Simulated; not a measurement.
The calculation used DFT PBE, scalar-relativistic, plane waves, PAW. Several structures of Sb2O were relaxed, and the powder pattern of one of them was computed from 10° to 70° in 2θ (λ = 1.5406 Å; lines under 1 % are left out).

Cu Kα1 powder pattern (kinematic, no thermal factors).
| 2θ (°) | relative intensity |
| --- | --- |
| 19.11 | 3 |
| 27.16 | 75 |
| 30.44 | 20 |
| 31.73 | 9 |
| 34.62 | 100 |
| 38.78 | 34 |
| 42.24 | 1 |
| 50.08 | 4 |
| 50.95 | 8 |
| 52.95 | 43 |
| 56.01 | 8 |
| 57.90 | 11 |
| 58.68 | 14 |
| 59.18 | 6 |
| 59.74 | 1 |
| 63.33 | 7 |
| 65.82 | 1 |
| 66.29 | 12 |
| 67.54 | 8 |
| 68.00 | 4 |

Problem. Which structure gives it?
A. Space group P4_2/mnm (No. 136), tetragonal, a = 6.562 Å, c = 3.120 Å. Sb is surrounded by 1 O at 2.04 Å; O has 2 Sb at 2.04 Å.
B. Space group I4/mmm (No. 139), tetragonal, a = 3.156 Å, c = 11.730 Å. Sb has 4 O at 2.71 Å and 5 Sb at 3.06–3.16 Å; O has 8 Sb at 2.71 Å and 4 O at 3.16 Å.
C. Space group P6/mmm (No. 191), hexagonal, a = 4.869 Å, c = 3.023 Å. Sb is surrounded by 3 Sb at 2.81 Å, 2 Sb at 3.02 Å and 6 O at 3.19 Å; around O lie 2 O at 3.02 Å and 12 Sb at 3.19 Å (long against covalent radii, as for large ions).

Solution. A. Its strongest line, at 2θ = 34.62°, has d = λ/(2 sin θ) = 2.589 Å and is the (1 1 1) reflection of the conventional P4_2/mnm cell with a = 6.562 Å, c = 3.120 Å. The others have their strongest lines at 36.6° (B); 36.9° (C).

The cells needn't be stable.
